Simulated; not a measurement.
All numbers below come from DFT PBE, scalar-relativistic, plane waves, PAW. All cells share a 420 eV cutoff and Γ-centred k meshes spaced at most about 0.3 Å⁻¹ (about 0.25 or finer for metals, 2π included). No spin polarisation.

Energies over the elements count from the elements' standard structures at the same level, with no fitted energy shifts. The references include grey tin.

All energies are static (0 K, no zero-point motion). Only the structures computed here compete, so a lower one can exist. Spin–orbit coupling, which can matter for Hf, is left out. The reference form of S is held partly by dispersion forces, which this level lacks.

A search for Hf₂SnS₂ gave 4 distinct relaxed structures. Coordination counts S atoms around Hf and Sn (those within 1.25 times the shortest such distance or 1.15 times the sum of covalent radii; the shortest distance is added where it is long for a bond). Cells relaxed within their symmetry can be saddle points.

Problem. What is the best candidate for Hf₂SnS₂?

Solution. The one with space group P-3m1 (No. 164), reached from: CaCd2As2 type (P-3m1). It has a = 4.127 Å, c = 7.430 Å, 21.9 Å³/atom, no gap on the mesh. Around Hf lie 3 S at 2.56 Å, 1 S at 2.76 Å and 3 Sn at 3.03 Å; Sn is surrounded by 6 Hf at 3.03 Å; around S lie 3 Hf at 2.56 Å, 1 Hf at 2.76 Å and 3 S at 2.99 Å. Its energy over the elements is −0.83 eV/atom. It lies below the elements, which doesn't yet make it stable against other compounds or structures. An observed structure of this formula, if there is one, may be missing.

```yaml
crystal:
  lattice:
    - [4.12714, 0.00000, 0.00000]
    - [-2.06357, 3.57421, 0.00000]
    - [0.00000, 0.00000, 7.42958]
  atoms:
    - { symbol: Hf, position: [0.33333, 0.66667, 0.74907] }
    - { symbol: Hf, position: [0.66667, 0.33333, 0.25093] }
    - { symbol: Sn, position: [0.00000, 0.00000, 0.00000] }
    - { symbol: S, position: [0.33333, 0.66667, 0.37789] }
    - { symbol: S, position: [0.66667, 0.33333, 0.62211] }
```

Problem. How much higher is the I4/mmm structure with 21.5 Å³/atom and coordination Hf 4, Sn 8 from 3.7 Å (reached from: PrAl2Ga2 type (C2/m), changed on relaxing)?

Solution. 111 meV/atom. It has no gap on its mesh.

Problem. How much higher is the I4/mmm structure with 21.2 Å³/atom and coordination Hf 4, Sn 10 from 3.4 Å (reached from: CsCo2S2 type (I4/mmm))?

Solution. 9 meV/atom. It has no gap on its mesh.
